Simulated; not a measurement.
All numbers below come from an electronic-structure code, DFT PBE, scalar-relativistic, plane waves, PAW. Each cell gets a short relaxation within its symmetry: 420 eV, a coarse mesh through Γ, smearing of 0.15 eV, at most 16 steps to 0.08 eV/Å and 0.8 GPa. No spin polarisation. Energies are free energies per atom, good to about 0.1 eV/atom between metallic cells, end volumes are rough, and groups of ends are read at 0.1 Å.

Two unrelaxed guesses for ZnCd₃Se₃S:

A.

```
CELL_PARAMETERS angstrom
5.55804 0.00000 0.00000
-2.77902 4.81341 0.00000
0.00000 0.00000 8.16825
ATOMIC_POSITIONS crystal
Zn 0.00000 0.00000 0.00000
Cd 0.50000 0.00000 0.00000
Cd 0.00000 0.50000 0.00000
Cd 0.50000 0.50000 0.00000
Se 0.50000 0.00000 0.50000
Se 0.00000 0.50000 0.50000
Se 0.50000 0.50000 0.50000
S 0.00000 0.00000 0.50000
```

B.

```
CELL_PARAMETERS angstrom
-3.43117 3.43117 5.05239
3.43117 -3.43117 5.05239
3.43117 3.43117 -5.05239
ATOMIC_POSITIONS crystal
Zn 0.52080 0.52080 0.00000
Cd 0.10646 0.10646 0.00000
Cd 0.16695 0.66695 0.50000
Cd 0.66695 0.16695 0.50000
Se 0.77183 0.77183 0.00000
Se 0.89675 0.39675 0.50000
Se 0.39675 0.89675 0.50000
S 0.37126 0.37126 0.00000
```

Problem. Which is lower as given, and which after relaxing?

Solution. As given, A is lower by 0.85 eV/atom. Relaxed, B is lower by 0.64 eV/atom, so the order turns round. A goes from P6/mmm at 27.3 Å³/atom to P6/mmm at 22.0 Å³/atom and gains 0.20 eV/atom. B goes from I4mm at 29.7 Å³/atom to I4mm at 21.9 Å³/atom and gains 1.69 eV/atom. The closest pair in A goes from Se–S, Zn–Cd and Cd–Cd at 2.78 Å to Se–S, Zn–Cd and Cd–Cd at 2.85 Å. The closest pair in B goes from Zn–S at 1.51 Å to Zn–S at 2.48 Å. At the end: counting S or Se atoms around Cd and Zn (for each partner element, those within 1.25 times its shortest distance or 1.15 times the sum of covalent radii, where it is the nearest in units of that sum or under 1.3; the shortest distance is added where it is long for a bond), A has Zn 2 from 3.1 Å, Cd 2 from 3.1 Å and B has Zn 6, Cd 6. The lowest end among all the guesses of this search lies 0.17 eV/atom under the better of the two.

Cost: of two of the runs behind this (PBE cell relaxation; inputs of 8 atoms), the shorter took 62 s of wall time and the longer 2.1 min, on one thread of Intel Xeon Platinum 8259CL (Skylake/Cascade Lake). Launch command: `dft run input.yaml --threads 1 --pin off --max-ram 2560MiB --backend cpu --events-out ev --progress --plain --runs-dir out`. The hosts were shared with other jobs. The program was a development build.
